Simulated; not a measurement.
BaO2, one geometry under several settings

Structure: BaO2 in a typed cell, space group I4/mmm, 3 atoms, 17.30 Å³ an atom.

Lattice vectors (Å):
```
-1.9350  1.9350  3.4650
 1.9350 -1.9350  3.4650
 1.9350  1.9350 -3.4650
```

```
atom       x       y  z (fractional)
 Ba1  0.0000  0.0000          0.0000
  O2  0.3918  0.3918          0.0000
  O3  0.6082  0.6082          0.0000
```

DFT with all electrons, full-potential LAPW; PBE, scalar-relativistic, point nuclei, basis target 0.25 meV an atom. Sampling: 6×6×6 Γ-centred k-points, fixed occupations. No spin polarisation. A denser mesh would move the values somewhat. Atoms are numbered as listed.

Forces (eV/Å): Ba1 (0.000, 0.000, 0.000); O2 (0.000, 0.000, 0.160); O3 (0.000, 0.000, -0.160).

Pressure -1.47 GPa; stress xx yy zz yz xz xy (GPa, compression positive): -1.53 -1.53 -1.34 0.00 0.00 0.00.

Question: Against the first run, what changes with Dirac core shells (Ba 2p 3d 3p) and a basis target of 0.025 meV?

Answer: The pressure stays at -1.47 GPa, and the forces stay within 0.001 eV/Å.

Cost: of two timed runs behind this (PBE single point; inputs of 3 atoms), the shorter took 37 s of wall time and the longer 4 min, on one thread (processor not recorded). Launch command: `dft run in.yaml --backend cpu --pin off --plain --threads 1 --events-out e.ndjson --runs-dir o`. The hosts were shared, and the program was a development build.
